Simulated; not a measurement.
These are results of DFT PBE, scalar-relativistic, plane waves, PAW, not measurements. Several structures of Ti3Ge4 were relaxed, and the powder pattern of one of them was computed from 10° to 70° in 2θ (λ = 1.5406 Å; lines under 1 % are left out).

Cu Kα1 powder pattern (kinematic, no thermal factors).
2θ (°) (relative intensity): 12.48 (3), 19.08 (6), 19.35 (8), 25.12 (32), 25.20 (6), 26.53 (29), 30.57 (2), 30.95 (2), 32.98 (31), 33.30 (79), 36.26 (8), 36.79 (5), 37.01 (13), 38.08 (3), 38.71 (32), 39.28 (8), 39.69 (100), 40.24 (44), 40.27 (17), 44.56 (5), 44.98 (14), 45.24 (38), 45.57 (7), 48.46 (4), 49.07 (12), 49.17 (7), 49.24 (16), 49.95 (14), 49.98 (38), 51.56 (21), 51.60 (2), 53.31 (9), 54.64 (2), 56.22 (5), 56.74 (7), 57.06 (5), 57.47 (7), 59.62 (10), 60.55 (2), 60.73 (6), 61.42 (3), 62.44 (9), 63.29 (3), 63.64 (2), 63.79 (5), 64.21 (2), 64.52 (1), 64.95 (13), 65.34 (4), 65.87 (1), 66.89 (12), 69.17 (2), 69.93 (3)

Task: Which structure gives it?
A. Space group I4/mmm (No. 139), tetragonal, a = 3.417 Å, c = 19.510 Å. Ti on a site of symmetry 4mm is surrounded by 1 Ti at 2.74 Å, 9 Ge at 2.77–2.87 Å and 4 Ti at 3.42 Å; around Ti on a site of symmetry 4/mmm lie 2 Ti at 2.74 Å, 8 Ge at 2.79 Å and 4 Ti at 3.42 Å; Ge on its first site has 5 Ge at 2.76–2.82 Å, 5 Ti at 2.80–2.87 Å and 4 Ge at 3.42 Å; 1 more site not described.
B. Space group P6/mmm (No. 191), hexagonal, a = 5.367 Å, c = 4.729 Å. Ti is surrounded by 4 Ti at 2.68 Å and 8 Ge at 2.83–2.93 Å; Ge on a site of symmetry 6mm is surrounded by 2 Ge at 2.34–2.39 Å, 6 Ti at 2.93 Å and 6 Ge at 3.32 Å; Ge on a site of symmetry -6m2 is surrounded by 6 Ti at 2.83 Å, 3 Ge at 3.10 Å and 6 Ge at 3.32 Å.
C. Space group C2/m (No. 12), monoclinic, a = 14.885 Å, b = 3.647 Å, c = 4.884 Å, β = 107.8°. Ti on a site of symmetry m has 6 Ge at 2.63–2.76 Å, 2 Ti at 2.97 Å, 1 Ge at 3.03 Å and 3 Ti at 3.24–3.25 Å; Ti on a site of symmetry 2/m has 6 Ge at 2.60–2.73 Å and 2 Ti at 3.24 Å; Ge on its first site has 2 Ge at 2.59 Å, 4 Ti at 2.63–2.76 Å and 1 Ti at 3.03 Å; 1 more site not described.

Result: C. Its strongest line, at 2θ = 39.69°, has d = λ/(2 sin θ) = 2.269 Å and is the (3 1 1) reflection of the conventional C2/m cell with a = 14.885 Å, b = 3.647 Å, c = 4.884 Å, β = 107.8°. The others have their strongest lines at 41.8° (A); 42.9° (B).

The cells needn't be stable.
